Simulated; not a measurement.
**Formation energy of ZrP, relaxed from a PbO-type start to space group Pm-3m (read at 0.02 Å)**

Computed with an electronic-structure code (plane waves, PAW, 420 eV cutoff): PBE, scalar-relativistic, no spin polarisation, Γ-centred 8×8×10 mesh, 0.05 eV Gaussian smearing; PAW files: the program's generated set soft_2.

This is a trial structure; measured cells of the compound in the Crystallography Open Database are in space group Fm-3m (rock salt).

Symmetry: Pm-3m, No. 221, cubic system. Conventional cell: a = 3.259 Å, b = 3.259 Å, c = 3.259 Å, α = 90.00°, β = 90.00°, γ = 90.00°. Around Zr (site symmetry m-3m) lie 8 P at 2.82 Å. P (site symmetry m-3m) is surrounded by 8 Zr at 2.82 Å. (Shells end 15 % past the nearest neighbour.)

The elements were computed in their standard states with the same datasets, cutoff and functional. Total energies depend on the potentials used, so only differences within one code and one set of settings carry meaning.

Energy of the relaxed cell (4 atoms, smearing extrapolated to zero): -9882.924 eV. Elements, in eV/atom: Zr -4183.837, P -755.674.

Problem. What is the formation energy?

Solution. [-9882.924 − (2 × -4183.837 + 2 × -755.674)] / 4 = -0.98 eV/atom, or -94 kJ per mole of atoms.

The value is for 0 K, without zero-point energy. A negative value shows stability against the elements alone, not against other compounds or structures.

A formal count (Zr⁴⁺, P³⁻) leaves 1 electron a formula unit beyond the anions' closed shells. It goes into the bands above the anion p states, which fits the metal found.

Run time: the PBE single point behind this (4 atoms in its input) took 24 s on 2 threads of Arm Neoverse V2, with a peak memory of 0.53 GiB. The command was `dft run input.yaml --threads 2 --pin off --max-ram 2662MiB --backend cpu --events-out ev --progress --plain --runs-dir out`. The host was shared, so the time is rough. The program was a development build.
